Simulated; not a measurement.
**GaB₂As₂: start and end of a relaxation**

A trial structure of GaB₂As₂ was built thus: random cell by space group and Wyckoff sites (P-4m2, No. 115). The dimensions are guesses.

POSCAR.start

```
Ga B As
1.0
     4.33570    0.00000    0.00000
     0.00000    4.33570    0.00000
     0.00000    0.00000    4.84154
Ga B As
1 2 2
Cartesian
  0.0000 0.0000 2.4208
  0.0000 2.1678 0.4876
  2.1678 0.0000 4.3539
  0.0000 2.1678 2.7576
  2.1678 0.0000 2.0839
```

These are results of an electronic-structure code, DFT PBE, scalar-relativistic, plane waves, PAW, not measurements. Cutoff 420 eV, Gaussian smearing, Γ-centred meshes. Cell and atoms relax first on a coarse mesh and then on a finer one. In between, the cell is made exact in the group found at 0.06 Å. In metals the finer mesh still leaves noise of several meV/atom or more. The steps can't lower the symmetry of their start. No spin polarisation.

POSCAR.end

```
Ga B As
1.0
     4.17054    0.00000    0.00000
     0.00000    4.17054    0.00000
     0.00000    0.00000    4.53990
Ga B As
1 2 2
Direct
  0.00000 0.00000 0.50000
  0.00000 0.50000 0.50000
  0.50000 0.00000 0.50000
  0.00000 0.50000 0.00000
  0.50000 0.00000 0.00000
```

The symmetry goes from P-4m2 (No. 115) to P4/mmm (No. 123). The volume per atom shrinks by 13.2 %, from 18.2 to 15.8 Å³. The shortest distance goes from 2.19 Å (Ga–As) to 2.09 Å (Ga–B). The energy falls by about 1.1 eV/atom (the start's value is from the coarse mesh). The end is written in a standard setting, so origin, axes and order of atoms can differ from the start's.

| Item | Value |
| --- | --- |
| Volume per atom | 15.79 Å³ |
| Density | 5.07 g/cm³ |
| Formation energy | +0.99 eV/atom |
| Gap on the 10×10×8 mesh of the 5-atom cell | 0 eV (a metal) |

Formation energies are uncorrected and refer to the elements' standard structures at the same level. A positive value: parting into the elements would lower its energy.

The last run used Gaussian smearing of 0.10 eV. An odd number of electrons in the primitive cell allows no gap without spin; a larger cell or a magnetic state could open one. The cell is a metal run without spin; a magnetic state may lie lower. The reference form of As is held partly by dispersion forces, which this level lacks. Symmetry constrained the relaxation, so the result can be a saddle point. In all, the 4 runs took 14 min on 1 thread of Intel(R) Xeon(R) Processor @ 2.50GHz (Skylake/Cascade Lake), with other jobs on the host. Another cell of GaB2As2 relaxed alike, in P-3m1, lies 0.62 eV/atom lower, so this cell isn't the stable form at this level.
